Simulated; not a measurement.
# CdF2 monolayer (1T): modes against uniaxial strain along a, the zigzag direction, with the width clamped

Wanted: the shifts of the zone-centre modes of CdF2 monolayer (1T) with strain.

Main program and level: unnamed code; DFT PBE, scalar-relativistic, plane waves, PAW; PAW set soft_1.

### Step 1. Set-up

The cell holds 3 atoms: 1 Cd and 2 F. Its edges and angles: a = 3.350 Å, b = 3.350 Å, c = 27.600 Å, α = 90.0°, β = 90.0°, γ = 120.0°. Vacuum lies along c. The height across the vacuum is the one that the program set for its solve, not the one typed.

### Step 2. A rough relaxation first

A rough relaxation comes first, because large forces or stress need no tight tolerances yet. The program lengthens the typed cell of 20.0 Å along the normal to 27.6 Å, as its cut-off of the electrostatics needs, and moves no atom.

input.yaml reads:

```yaml
crystal:
  lattice:
    - [3.35, 0.0, 0.0]
    - [-1.675, 2.90119, 0.0]
    - [0.0, 0.0, 20.0]
  atoms:
    - { symbol: Cd, position: [0.0, 0.0, 0.5] }
    - { symbol: F, position: [0.333333, 0.666667, 0.5475] }
    - { symbol: F, position: [0.666667, 0.333333, 0.4525] }
  periodic: [true, true, false]
kpoints:
  mp_grid: { grid: [9, 9, 1] }
hamiltonian:
  xc: pbe
  pseudopotentials: { kind: paw, paw: { folder: soft_1 } }
scf:
  occupations: { method: gaussian, width: 0.1 }
output:
  forces: true
  stress: true
  eigenvalues: true
relax:
  adjacent_minimum: "off"
  f_tol: 0.05
  max_steps: 80
  cell: { stress_2d_tol: 0.02 }
```

Launch:

```bash
> dft run input.yaml --threads 4 --pin off --max-ram 16384MiB --backend cpu --events-out ev --progress --plain --runs-dir out
```

Numbers of over 12 decimals in the logs are rounded to 6 here.

What it wrote:

```text
[...]
F+E_penalty+E_count = -9872.03488484 eV   max|allowed force component| = 1.773e-4 eV/Å   (the final SCF, on the basis selected at the relaxed cell)
  cell:  # Å, volume = 301.7457 Å³
    - [3.553045, 0, 0]
    - [-1.776522, 3.077027, 0]
    - [0, 0, 27.6]
  atoms:
    - { symbol: Cd, position: [0, 0, 0.362319] }
    - { symbol: F, position: [0.333333, 0.666667, 0.398355] }
    - { symbol: F, position: [0.666667, 0.333333, 0.326283] }
[key lines of the parts left out:]
SCF converged after 7 iterations
Free energy (F): -9872.034885 eV
Fermi energy:    -6.857424 eV
P = ½ c Tr σ = 0.0129 N/m
```

The job ended after 8.9 s (4 threads of Arm Neoverse V2, shared host; peak memory 0.56 GiB).

Relaxation path:

```tsv
step	energy less that of the first step (eV)	largest force component (eV/Å)	volume (Å³)
1	0.0000	1.3893	268.24
2	-0.3284	0.2589	284.87
3	-0.3562	0.0408	293.77
4	-0.3571	0.0115	297.94
5*	-0.3793	0.0132	297.94
6	-0.3799	0.0006	301.12
7	-0.3798	0.0001	301.75
8*	-0.3812	0.0002	301.75
```

Relaxation steps marked * repeat the geometry before them on a plane-wave basis chosen anew for their cell, so energy and pressure can jump there.

Forces are held to the 12 operations that the run works with; a distortion that breaks them can't arise in this run.

```tsv
cell as run	before	after	change
a (Å)	3.350	3.553	+6.1 %
b (Å)	3.350	3.553	+6.1 %
```

The atoms that moved most (Å, along periodic axes as changes of fractional coordinates times the final cell, across vacuum about the mean position):

```tsv
atom	dx	dy	dz	length
F2	0.000	0.000	0.045	0.045
F3	0.000	0.000	-0.045	0.045
```

Final coordinates:

```
Cd F
1.0
     3.55304    0.00000    0.00000
    -1.77652    3.07703    0.00000
     0.00000    0.00000   27.60000
Cd F
1 2
Direct
  0.00000 0.00000 0.36232
  0.33333 0.66667 0.39835
  0.66667 0.33333 0.32628
```

This step gave:

| Item | Value |
| --- | --- |
| gap on the k-mesh | 3.869 eV |
| area per atom | 3.644 Å² |

The relaxation ends with a largest force component of 1.8e-4 eV/Å.

### Step 3. Bringing the structure to rest

Harmonic phonons are second derivatives at a point where the forces vanish, and they are wanted at zero stress, so atoms and cell are relaxed first.

input.yaml reads:

```yaml
crystal:
  lattice:
    - [3.5530449904, 0.0, 0.0]
    - [-1.7765224952, 3.0770272225, 0.0]
    - [0.0, 0.0, 27.6]
  atoms:
    - { symbol: Cd, position: [0.0, 0.0, 0.3623188406] }
    - { symbol: F, position: [0.3333333333, 0.6666666667, 0.398354684] }
    - { symbol: F, position: [0.6666666667, 0.3333333333, 0.3262829971] }
  periodic: [true, true, false]
kpoints:
  mp_grid: { grid: [9, 9, 1] }
hamiltonian:
  xc: pbe
  pseudopotentials: { kind: paw, paw: { folder: soft_1 } }
scf:
  occupations: { method: gaussian, width: 0.02 }
output:
  forces: true
  stress: true
  eigenvalues: true
  write_density: true
  write_potential: true
  elf: true
  volumetric_format: npy
relax:
  adjacent_minimum: "off"
  f_tol: 0.005
  max_steps: 80
  cell: { stress_2d_tol: 0.02 }
```

What it wrote:

```text
[...]
Crystal: 3 atoms, lattice volume = 301.746 Å³
Basis set: ecut = 420 eV, 5811 PW (Γ), exchange–correlation on 48×48×384 points (8 copies of the dense FFT grid, shifted against one another)
Bands: 21, of which v1, the nominal top of the filled ones, is band 17 counted from 1 (16 counted from 0)
Symmetry: 12 space group operations
[...]
k-points: 12 of 81
[...]
SCF iter   1: F=—  HF=-9873.900951 eV  |F-HF|=—  |Δ(HF+E_count)|=         —  Δρ=4.53e-2  dr2=6.17e0  ethr=3.10e-3  ⟨swp⟩=9.4  Hψ=1542  notcnv=0
[...]
SCF iter   9: F=-9872.034885 eV  HF=-9872.034885 eV  |F-HF|=4.44e-10  |Δ(HF+E_count)|=  4.73e-10  Δρ=5.42e-7  dr2=7.49e-10  ethr=7.45e-11  ⟨swp⟩=7.3  Hψ=1696  notcnv=0
SCF 1 converged in 9 iterations: F = -9872.034885 eV  dr2 = 7.49e-10
[...]
relax step   1: F+E_penalty+E_count = -9872.03488484 eV  Δ(F+E_penalty+E_count) = +0.000e0 eV  max|allowed force component| = 1.731e-4 eV/Å  Δτ_max = 0.0000 Å  P = +0.013 N/m  Ω = 301.746 Å³  fix = [c, alpha, beta]  reactions: c +0.000 N/m  (9 SCF iters, dr2 threshold 1.00e-7 eV, accepted)
[...]
SCF iter   6: F=-9872.034885 eV  HF=-9872.034885 eV  |F-HF|=1.46e-11  |Δ(HF+E_count)|=  1.09e-11  Δρ=2.44e-8  dr2=9.16e-13  ethr=1.00e-12  ⟨swp⟩=5.1  Hψ=1154  notcnv=0
SCF 2 converged in 6 iterations: F = -9872.034885 eV  dr2 = 9.16e-13
relax step   2: F+E_penalty+E_count = -9872.03488484 eV  Δ(F+E_penalty+E_count) = -3.856e-10 eV  max|allowed force component| = 1.772e-4 eV/Å  Δτ_max = 0.0000 Å  P = +0.013 N/m  Ω = 301.746 Å³  fix = [c, alpha, beta]  reactions: c +0.000 N/m  stress off target by 1.29e-2 N/m on what of the cell is left free  SCF on the basis re-selected at this cell (its energy is not comparable with the rows above)  (6 SCF iters)
[...]
WARN: The output density's exchange-correlation potential varies sharply where the density is thin. Do not read a vacuum level from v_tot or v_xc, or from such a field of the output density. On a cell that repeats whose density bears no net charge and no dipole along the vacuum's axis use v_es (v_loc + v_h of the components); under efield.dipole_correction with no amplitude use v_es + v_field, which holds any externa [...]
SCF converged after 6 iterations
Free energy (F): -9872.034885 eV
[...]
Internal energy: -9872.034885 eV  (E = F + TS)
E sigma→0 (E₀):  -9872.034885 eV
Fermi energy:    -6.858288 eV
[...]
--- Forces (eV/Å), atoms counted from 1 ---
  atom   1  Cd     0.00000000     0.00000000     0.00000000
  atom   2  F      0.00000000    -0.00000000     0.00017721
  atom   3  F      0.00000000     0.00000000    -0.00017721
  max |Σ_I F_I| component: 1.16e-18 eV/Å
--- 2D stress c σ (N/m, compression-positive) ---
        0.012861       0.000000       0.000000
        0.000000       0.012861       0.000000
        0.000000       0.000000       0.000000
  P = ½ c Tr σ = 0.0129 N/m
--- Band table (eV; the first three rows and the last of 12) ---
  k-point 0: bands = [... 13 lower, -9.9422, -9.5943, -8.7928, -8.7928, -4.9238, -1.5246 (-1.5246°), -0.0904, 0.2120]
  k-point 1: bands = [... 13 lower, -9.9137, -9.5441, -8.9522, -8.8184, -4.5847, -1.2888 (-1.2888°), 0.0924, 0.4154]
  k-point 2: bands = [... 13 lower, -10.0795, -9.4679, -9.2453, -8.8488, -3.7147, -0.6544 (-0.6545°), 0.6308, 1.0159]
  k-point 11: bands = [... 13 lower, -10.5244, -10.2467, -9.0494, -9.0494, -0.9966, 2.0932, 2.3045, 2.3045]
  ° read free of the cell's end (the report's vacuum.weakly_bound_levels)
--- Relaxed structure (1 steps of the walk, 1 accepted, 1 SCFs on fresh bases) ---
[...]
cell:  # Å, volume = 301.7457 Å³
    - [3.553045, 0.0, 0.0]
    - [-1.776522, 3.077027, 0.0]
    - [0.0, 0.0, 27.6]
  atoms:
    - { symbol: Cd, position: [0.0, 0.0, 0.362319] }
    - { symbol: F, position: [0.333333, 0.666667, 0.398355] }
    - { symbol: F, position: [0.666667, 0.333333, 0.326283] }
```

The job ended after 2.9 s (4 threads; peak memory 0.57 GiB).

Little changed from the start: no atom moved by 0.005 Å and no cell edge by 0.1 %.

Electrostatic potential energy in the ac plane at fractional y = 0.000, with atoms of Cd within 0.2 Å of it. With pseudopotentials it is smooth inside the atoms' cores, unlike the true potential.

Values in eV, 24 rows by 14 columns, each cell a mean:
```
  0   0   0   0   0   0   0   0   0   0   0   0   0   0
  0   0   0   0   0   0   0   0   0   0   0   0   0   0
  0   0   0   0   0   0   0   0   0   0   0   0   0   0
  0   0   0   0   0   0   0   0   0   0   0   0   0   0
  0   0   0   0   0   0   0   0   0   0   0   0   0   0
  0   0   0   0   0   0   0   0   0   0   0   0   0   0
  0   0   0   0   0   0   0   0   0   0   0   0   0   0
  0   0   0   0   0   0   0   0   0   0   0   0   0   0
  0   0   0   0   0   0   0   0   0   0   0   0   0   0
  0   0   0   0   0   0   0   0   0   0   0   0   0   0
  0   0   0   0   0   0   0   0   0   0   0   0   0   0
  0   0   0   0   0   0   0   0   0   0   0   0   0   0
  0   0   0   0   0   0   0   0   0   0   0   0   0   0
 -2  -2  -1  -1  -1   0   0   0   0   0  -1  -1  -2  -2
-15 -14 -13 -11  -6  -4  -3  -2  -3  -4  -7 -12 -13 -14
-18 -18 -18 -16 -11  -5  -3  -3  -4  -6 -13 -17 -18 -18
 -6  -6  -4  -3  -2  -1  -1  -1  -1  -1  -2  -3  -5  -6
  0   0   0   0   0   0   0   0   0   0   0   0   0   0
  0   0   0   0   0   0   0   0   0   0   0   0   0   0
  0   0   0   0   0   0   0   0   0   0   0   0   0   0
  0   0   0   0   0   0   0   0   0   0   0   0   0   0
  0   0   0   0   0   0   0   0   0   0   0   0   0   0
  0   0   0   0   0   0   0   0   0   0   0   0   0   0
  0   0   0   0   0   0   0   0   0   0   0   0   0   0
```
Columns run along a (3.6 Å; values clipped at the 3rd and 97th percentile), rows up along c (27.6 Å). Atoms in or near the plane, at fractional coordinates: Cd at (0.00, 0.36).

ELF in the ac plane at fractional y = 0.000, with atoms of Cd within 0.2 Å of it. It is the smooth field of the valence electrons, not physical close to the nuclei.

Ten even steps from '0' (0.00) to '9' (0.70), each cell a mean:
```
00000000000000
00000000000000
00000000000000
00000000000000
00000000000000
00000000000000
00000000000000
00000000000000
00000000000000
00000000000000
00000000000000
00000000000000
00000000000000
00000122210000
54321234321234
98531112112469
11001244420001
00000000000000
00000000000000
00000000000000
00000000000000
00000000000000
00000000000000
00000000000000
```
Columns run along a (3.6 Å), rows up along c (27.6 Å). Atoms in or near the plane, at fractional coordinates: Cd at (0.00, 0.36).

Valence density in the ac plane at fractional y = 0.000, with atoms of Cd within 0.2 Å of it. It is the smooth field of the valence electrons, not physical close to the nuclei.

Values in e/Å³, 24 rows by 14 columns, each cell a mean:
```
 0  0  0  0  0  0  0  0  0  0  0  0  0  0
 0  0  0  0  0  0  0  0  0  0  0  0  0  0
 0  0  0  0  0  0  0  0  0  0  0  0  0  0
 0  0  0  0  0  0  0  0  0  0  0  0  0  0
 0  0  0  0  0  0  0  0  0  0  0  0  0  0
 0  0  0  0  0  0  0  0  0  0  0  0  0  0
 0  0  0  0  0  0  0  0  0  0  0  0  0  0
 0  0  0  0  0  0  0  0  0  0  0  0  0  0
 0  0  0  0  0  0  0  0  0  0  0  0  0  0
 0  0  0  0  0  0  0  0  0  0  0  0  0  0
 0  0  0  0  0  0  0  0  0  0  0  0  0  0
 0  0  0  0  0  0  0  0  0  0  0  0  0  0
 0  0  0  0  0  0  0  0  0  0  0  0  0  0
 0  0  0  0  0  0  0  0  0  0  0  0  0  0
 5  3  2  1  0  0  0  0  0  0  0  1  2  4
15 11  5  1  0  0  0  0  0  0  0  2  6 12
 0  0  0  0  0  0  0  0  0  0  0  0  0  0
 0  0  0  0  0  0  0  0  0  0  0  0  0  0
 0  0  0  0  0  0  0  0  0  0  0  0  0  0
 0  0  0  0  0  0  0  0  0  0  0  0  0  0
 0  0  0  0  0  0  0  0  0  0  0  0  0  0
 0  0  0  0  0  0  0  0  0  0  0  0  0  0
 0  0  0  0  0  0  0  0  0  0  0  0  0  0
 0  0  0  0  0  0  0  0  0  0  0  0  0  0
```
Columns run along a (3.6 Å), rows up along c (27.6 Å). Atoms in or near the plane, at fractional coordinates: Cd at (0.00, 0.36).

### Step 4. Tight relaxation

Phonons need small forces and stress, so the relaxation is finished with tight tolerances on 9×9×1 k points.

Edit input.yaml of step 3 so:

```diff
@@ -16,3 +16,3 @@
 scf:
-  occupations: { method: gaussian, width: 0.02 }
+  occupations: { method: fixed }
 output:
@@ -27,4 +27,4 @@
   adjacent_minimum: "off"
-  f_tol: 0.005
-  max_steps: 80
-  cell: { stress_2d_tol: 0.02 }
+  f_tol: 0.001
+  max_steps: 60
+  cell: { stress_2d_tol: 0.002 }
```

What it wrote:

```text
[...]
Crystal: 3 atoms, lattice volume = 301.746 Å³
Basis set: ecut = 420 eV, 5811 PW (Γ), exchange–correlation on 48×48×384 points (8 copies of the dense FFT grid, shifted against one another)
Bands: 21, of which v1, the nominal top of the filled ones, is band 17 counted from 1 (16 counted from 0)
Symmetry: 12 space group operations
[...]
k-points: 12 of 81
[...]
° read free of the cell's end (the report's vacuum.weakly_bound_levels)
--- Relaxed structure (3 steps of the walk, 3 accepted, 1 SCFs on fresh bases) ---
[...]
cell:  # Å, volume = 301.8626 Å³
    - [3.553733, 0.0, 0]
    - [-1.776866, 3.077623, 0]
    - [0, 0, 27.6]
  atoms:
    - { symbol: Cd, position: [0, 0, 0.362319] }
    - { symbol: F, position: [0.333333, 0.666667, 0.398341] }
    - { symbol: F, position: [0.666667, 0.333333, 0.326297] }
[key lines of the parts left out:]
SCF converged after 7 iterations
Free energy (F): -9872.034883 eV
Fermi energy:    -8.792118 eV
P = ½ c Tr σ = 0.0001 N/m
```

The job ended after 4.8 s (4 threads; peak memory 0.57 GiB).

Little changed from the start: no atom moved by 0.005 Å and no cell edge by 0.1 %.

Numbers from this step:

* area per atom: 3.646 Å²

Valence density in the ac plane at fractional y = 0.333, with atoms of F within 0.2 Å of it. It is the smooth field of the valence electrons, not physical close to the nuclei.

Ten steps, logarithmic in the rise over the least value, from '_' (0.00 × 1e0 e/Å³) to '@' (5.71 × 1e0 e/Å³), each cell a mean:
```
____________________________
____________________________
____________________________
____________________________
____________________________
____________________________
____________________________
____________________________
____________________________
____________________________
____________________________
____________________________
____________________________
__......____________________
::--------::....______....::
--------------**##%%%%**==--
....____..::==**@@@@@@##++--
____________________________
____________________________
____________________________
____________________________
____________________________
____________________________
____________________________
```
Columns run along a (3.6 Å), rows up along c (27.6 Å). Atoms in or near the plane, at fractional coordinates: F at (0.67, 0.33).

Electrostatic potential energy in the ac plane at fractional y = 0.333, with atoms of F within 0.2 Å of it. With pseudopotentials it is smooth inside the atoms' cores, unlike the true potential.

Ten even steps from '_' (-7.7 eV) to '@' (0.1 eV), each cell a mean:
```
@@@@@@@@@@@@@@@@@@@@@@@@@@@@
@@@@@@@@@@@@@@@@@@@@@@@@@@@@
@@@@@@@@@@@@@@@@@@@@@@@@@@@@
@@@@@@@@@@@@@@@@@@@@@@@@@@@@
@@@@@@@@@@@@@@@@@@@@@@@@@@@@
@@@@@@@@@@@@@@@@@@@@@@@@@@@@
@@@@@@@@@@@@@@@@@@@@@@@@@@@@
@@@@@@@@@@@@@@@@@@@@@@@@@@@@
@@@@@@@@@@@@@@@@@@@@@@@@@@@@
@@@@@@@@@@@@@@@@@@@@@@@@@@@@
@@@@@@@@@@@@@@@@@@@@@@@@@@@@
@@@@@@@@@@@@@@@@@@@@@@@@@@@@
@@@@@@@@@@@@@@@@@@@@@@@@@@@@
@@@@@@@@@@@@@@@@@@@@@@@@@@@@
==--::::--++++##########**++
..________::==--::::::::----
##########%%##--::::::--++##
@@@@@@@@@@@@@@@@@@@@@@@@@@@@
@@@@@@@@@@@@@@@@@@@@@@@@@@@@
@@@@@@@@@@@@@@@@@@@@@@@@@@@@
@@@@@@@@@@@@@@@@@@@@@@@@@@@@
@@@@@@@@@@@@@@@@@@@@@@@@@@@@
@@@@@@@@@@@@@@@@@@@@@@@@@@@@
@@@@@@@@@@@@@@@@@@@@@@@@@@@@
```
Columns run along a (3.6 Å; values clipped at the 3rd and 97th percentile), rows up along c (27.6 Å). Atoms in or near the plane, at fractional coordinates: F at (0.67, 0.33).

ELF in the ac plane at fractional y = 0.333, with atoms of F within 0.2 Å of it. It is the smooth field of the valence electrons, not physical close to the nuclei.

Values, 24 rows by 14 columns, each cell a mean:
```
0.00 0.00 0.00 0.00 0.00 0.00 0.00 0.00 0.00 0.00 0.00 0.00 0.00 0.00
0.00 0.00 0.00 0.00 0.00 0.00 0.00 0.00 0.00 0.00 0.00 0.00 0.00 0.00
0.00 0.00 0.00 0.00 0.00 0.00 0.00 0.00 0.00 0.00 0.00 0.00 0.00 0.00
0.00 0.00 0.00 0.00 0.00 0.00 0.00 0.00 0.00 0.00 0.00 0.00 0.00 0.00
0.00 0.00 0.00 0.00 0.00 0.00 0.00 0.00 0.00 0.00 0.00 0.00 0.00 0.00
0.00 0.00 0.00 0.00 0.00 0.00 0.00 0.00 0.00 0.00 0.00 0.00 0.00 0.00
0.00 0.00 0.00 0.00 0.00 0.00 0.00 0.00 0.00 0.00 0.00 0.00 0.00 0.00
0.00 0.00 0.00 0.00 0.00 0.00 0.00 0.00 0.00 0.00 0.00 0.00 0.00 0.00
0.00 0.00 0.00 0.00 0.00 0.00 0.00 0.00 0.00 0.00 0.00 0.00 0.00 0.00
0.00 0.00 0.00 0.00 0.00 0.00 0.00 0.00 0.00 0.00 0.00 0.00 0.00 0.00
0.00 0.00 0.00 0.00 0.00 0.00 0.00 0.00 0.00 0.00 0.00 0.00 0.00 0.00
0.00 0.00 0.00 0.00 0.00 0.00 0.00 0.00 0.00 0.00 0.00 0.00 0.00 0.00
0.00 0.01 0.01 0.01 0.00 0.00 0.00 0.00 0.00 0.00 0.00 0.00 0.00 0.00
0.09 0.13 0.15 0.15 0.11 0.06 0.03 0.01 0.00 0.00 0.00 0.01 0.02 0.04
0.12 0.16 0.18 0.17 0.13 0.09 0.05 0.03 0.02 0.03 0.03 0.03 0.04 0.07
0.09 0.12 0.14 0.13 0.10 0.11 0.26 0.49 0.59 0.60 0.60 0.54 0.37 0.17
0.11 0.04 0.02 0.03 0.07 0.25 0.53 0.71 0.73 0.70 0.71 0.73 0.63 0.40
0.02 0.00 0.00 0.00 0.01 0.03 0.07 0.13 0.16 0.18 0.17 0.14 0.10 0.05
0.00 0.00 0.00 0.00 0.00 0.00 0.00 0.00 0.00 0.00 0.00 0.00 0.00 0.00
0.00 0.00 0.00 0.00 0.00 0.00 0.00 0.00 0.00 0.00 0.00 0.00 0.00 0.00
0.00 0.00 0.00 0.00 0.00 0.00 0.00 0.00 0.00 0.00 0.00 0.00 0.00 0.00
0.00 0.00 0.00 0.00 0.00 0.00 0.00 0.00 0.00 0.00 0.00 0.00 0.00 0.00
0.00 0.00 0.00 0.00 0.00 0.00 0.00 0.00 0.00 0.00 0.00 0.00 0.00 0.00
0.00 0.00 0.00 0.00 0.00 0.00 0.00 0.00 0.00 0.00 0.00 0.00 0.00 0.00
```
Columns run along a (3.6 Å), rows up along c (27.6 Å). Atoms in or near the plane, at fractional coordinates: F at (0.67, 0.33).

The largest force component left is 0.20 meV/Å, within the tolerances set.

(Continued in part 2 of 2.)

[Logs are printed without paths, hosts, clocks, repeated set-up lines and the standing remarks that a program may print on its own settings, such as how far it seeks lower states.]

[Hosts, paths, dates, database ids (printed as entryN), source tags and the programs' standing remarks are cut or masked in the printed files.]
